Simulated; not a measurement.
Method: DFT PBE, scalar-relativistic, plane waves, PAW. All cells share a 420 eV cutoff and Γ-centred k meshes spaced at most about 0.3 Å⁻¹ (about 0.25 or finer for metals, 2π included). No spin polarisation in the final relaxations.

Temperature and zero-point effects are left out. All come from trial cells, and lower structures may exist.

Question: These unrelaxed guesses for ZnCd3Te4 are each relaxed within their symmetry. Order them by the energy at which they end, lowest first.
A.

Space group P-4m2 (No. 115). a = 4.300 Å, b = 4.300 Å, c = 12.163 Å, α = 90.00°, β = 90.00°, γ = 90.00°
| atom | site | symmetry | x | y | z |
| --- | --- | --- | --- | --- | --- |
| Zn | 1c | -4m2 | 0.5000 | 0.5000 | 0.5000 |
| Cd | 2e | 2mm. | 0.0000 | 0.0000 | 0.7500 |
| Cd | 1b | -4m2 | 0.5000 | 0.5000 | 0.0000 |
| Te | 2g | 2mm. | 0.5000 | 0.0000 | 0.8750 |
| Te | 2g | 2mm. | 0.5000 | 0.0000 | 0.3750 |

B.

Space group I4/mmm (No. 139). a = 6.082 Å, b = 6.082 Å, c = 12.163 Å, α = 90.00°, β = 90.00°, γ = 90.00°
| atom | site | symmetry | x | y | z |
| --- | --- | --- | --- | --- | --- |
| Zn | 2b | 4/mmm | 0.5000 | 0.5000 | 0.0000 |
| Cd | 4d | -4m2 | 0.5000 | 0.0000 | 0.2500 |
| Cd | 2a | 4/mmm | 0.0000 | 0.0000 | 0.0000 |
| Te | 4c | mmm. | 0.5000 | 0.0000 | 0.0000 |
| Te | 4e | 4mm | 0.5000 | 0.5000 | 0.2500 |

Answer: A (ends in P-4m2, 0 meV/atom), B (ends in I4/mmm, 213 meV/atom).

These runs have no spin–orbit coupling, which can matter for Te. Cells relaxed within their symmetry can be saddle points. Some structure types and database cells were kept out of the candidates from the start, so a known form may be missing.

Of two of the runs behind this (PBE cell relaxation; inputs of 8 atoms), the shorter took 5.2 min of wall time and the longer 25 min, on one thread of Intel Xeon at 2.5 GHz (Skylake/Cascade Lake). Launch command: `dft run input.yaml --threads 1 --pin off --max-ram 2560MiB --backend cpu --events-out ev --progress --plain --runs-dir out`. The hosts were shared with other jobs. The program was a development build.
